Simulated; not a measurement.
# Two states of NiF2

```yaml
crystal:
  lattice:
    - [4.71316, 4.71316, 0.00000]
    - [4.71316, -4.71316, 0.00000]
    - [0.00000, 0.00000, 3.03966]
  atoms:
    - { symbol: Ni, position: [0.00000, 0.00000, 0.00000] }
    - { symbol: Ni, position: [0.50000, 0.50000, 0.00000] }
    - { symbol: Ni, position: [0.00000, 0.50000, 0.50000] }
    - { symbol: Ni, position: [0.50000, 0.00000, 0.50000] }
    - { symbol: F, position: [0.30450, 0.00000, 0.00000] }
    - { symbol: F, position: [0.80450, 0.50000, 0.00000] }
    - { symbol: F, position: [0.00000, 0.19550, 0.50000] }
    - { symbol: F, position: [0.50000, 0.69550, 0.50000] }
    - { symbol: F, position: [0.19550, 0.50000, 0.00000] }
    - { symbol: F, position: [0.69550, 0.00000, 0.00000] }
    - { symbol: F, position: [0.00000, 0.80450, 0.50000] }
    - { symbol: F, position: [0.50000, 0.30450, 0.50000] }
```

Method: r2SCAN; PAW, plane waves to 500 eV, 4×4×7 Γ-centred mesh, fermi-dirac occupations (width 0.0115 eV), atoms fixed.

State A: Ni1 down, Ni2 down, Ni3 up, Ni4 up (collinear spin). State B: Ni1 up, Ni2 down, Ni3 up, Ni4 down (collinear spin).

Task: Which state is lower, and how do they differ?

Result: State A is lower by 5.1 meV an atom at zero smearing.

```
state  free energy (meV/atom)  largest moment in a small sphere (μB)  net moment (μB/cell)  gap on mesh (eV)  pressure (GPa)  largest force (eV/Å)
    A                     0.0                                   1.71                  0.00              2.99            -1.9                  0.14
    B                     5.1                                   1.72                  0.00              2.75            -1.7                  0.15
```

Origin: a known structure type with other elements, at an estimated volume, so it need not be a known compound. Caveats: gaps of Fe, Co and Ni magnets come out low on these datasets; an odd or shifted mesh can miss the band edges, so this level's true gap may be smaller.

Of two timed runs behind this (inputs of 12 atoms), the shorter took 96 s of wall time and the longer 4.3 min, on 2 threads (processor not recorded). The program was a development build.
